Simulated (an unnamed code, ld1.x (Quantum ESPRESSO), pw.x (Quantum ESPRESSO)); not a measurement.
Be: does the TM potential hold in the solid?

ld1.x (Quantum ESPRESSO) 7.5 input, shortened:

```
&input
   title='Be', zed=4., rel=1, dft='PW', iswitch=3,
   config='[He] 2s2 2p0 3d-2'
 /
 &inputp
   pseudotype=2, tm=.true., lloc=-1, rcloc=2.15,
   nlcc=.true.
 /
3
2S  1  0   2.00   0.00  2.30  2.30  0.0
2P  2  1   0.00   0.00  4.20  4.20  0.0
3D  3  2  -2.00   0.05  4.20  4.20  0.0
 &test
   configts(1)='2s2 2p0'
 /
```

Atomic tests: cutoffs needed: 8 Ry and 12 Ry (the cutoffs (Ry, on a coarse ladder) from which the occupation-weighted sum of valence levels, in a spherical-Bessel basis at the reference potential, stays within 10 and 1 mRy of its value at 400 Ry); ghost test: no extra level below or beside the all-electron valence levels (s, p, d, f tested) (spherical-Bessel basis up to 400 Ry, 20 bohr box); largest excitation error: -207 meV (all-electron minus pseudo) for 2s0 2p1, out of 5 test configurations.

Crystal test: fcc Be in pw.x 7.5, no spin, 18³ k-points, Fermi–Dirac smearing 0.01 Ry, cutoffs 50/200 Ry. The reference is all-electron LAPW (unnamed code) with the same functional, mesh and smearing; V0 and B0 come from Birch–Murnaghan fits to the pressures at five volumes. Errors are pseudo minus all-electron; Δ is the rms difference of the E(V) curves that follow from these fits, minima aligned, over ±6 % about the mean V0. Mesh and smearing are coarse, so the numbers serve the comparison and aren't converged zero-temperature values; the lattice is a test structure that the element need not adopt.

```json
{"V (Å³/atom)": "7.163", "P all-electron (GPa)": "6.53", "P pseudo (GPa)": "-81.67"}
{"V (Å³/atom)": "7.351", "P all-electron (GPa)": "2.77", "P pseudo (GPa)": "-78.99"}
{"V (Å³/atom)": "7.540", "P all-electron (GPa)": "-0.58", "P pseudo (GPa)": "-76.37"}
{"V (Å³/atom)": "7.729", "P all-electron (GPa)": "-3.58", "P pseudo (GPa)": "-73.83"}
{"V (Å³/atom)": "7.917", "P all-electron (GPa)": "-6.26", "P pseudo (GPa)": "-71.38"}
```

All-electron: a0 = 3.108 Å (V0 = 7.51 Å³/atom), B0 = 128.8 GPa.

Pseudopotential: mean pressure error (GPa): -76.22. The pressure does not cross zero within the volumes sampled, so no fit is given. The largest radius (4.20 bohr) exceeds half the bond length (2.08 bohr), so the spheres overlap, which is one possible source of error among others. This is a poor potential for the solid. The pseudo pressure rises with volume over the whole range, a mechanical instability.

Q: At the middle volume, how do free energy and pressure move when the wave cutoff is lowered (ecutrho kept at four times it)?

A:

| cutoff (Ry) | shift of F (meV/atom) | shift of P (GPa) |
| --- | --- | --- |
| 22 | +3.1 | -0.18 |
| 30 | +0.3 | -0.01 |
| 40 | +0.2 | -0.01 |

The run at the middle volume (195 k-points, 5 iterations) took about 2.3 s on one core of a shared host (Neoverse-V2, 96 threads, 742 GiB, load 36).
